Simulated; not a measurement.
All numbers below come from DFT PBE, scalar-relativistic, plane waves, PAW. All cells share a 420 eV cutoff and Γ-centred k meshes spaced at most about 0.3 Å⁻¹ (about 0.25 or finer for metals, 2π included). No spin polarisation.

These are static total energies at zero pressure.

Compare these two cells of Zn2B3, each relaxed at this level.

1.

```
Zn B
1.0
     1.71764    0.99168    5.37728
    -1.71764    0.99168    5.37728
     0.00000   -1.98336    5.37728
Zn B
2 3
Cartesian
  0.0000 0.0000 6.2772
  0.0000 0.0000 9.8547
  0.0000 -0.9917 2.6886
  0.8588 0.4958 2.6886
  -0.8588 0.4958 2.6886
```

2.

```
Zn B
1.0
    -1.44263    1.72754    5.41838
     1.44263   -1.72754    5.41838
     1.44263    1.72754   -5.41838
Zn B
2 3
Direct
  0.67368 0.17368 0.50000
  0.32632 0.82632 0.50000
  0.00000 0.00000 0.00000
  0.25563 0.50000 0.75563
  0.74437 0.50000 0.24437
```

**Question.** Which is lower in energy, and by how much?

**Answer.** Cell 2 is lower, by 129 meV/atom. Cell 1 has space group R-3m (No. 166), 11.0 Å³/atom and no gap on its mesh; cell 2 has space group Immm (No. 71), 10.8 Å³/atom and no gap. Counting B atoms around Zn (those within 1.25 times the shortest such distance or 1.15 times the sum of covalent radii; the shortest distance is added where it is long for a bond), cell 1 and cell 2 both have Zn 6 from 2.5 Å. Cell 1 and cell 2 both hold B–B nets. Even the lower one lies +0.28 eV/atom against the reference forms of the elements (uncorrected), so neither is stable at this level. Both come from invented guesses.

Cells relaxed within their symmetry can be saddle points.
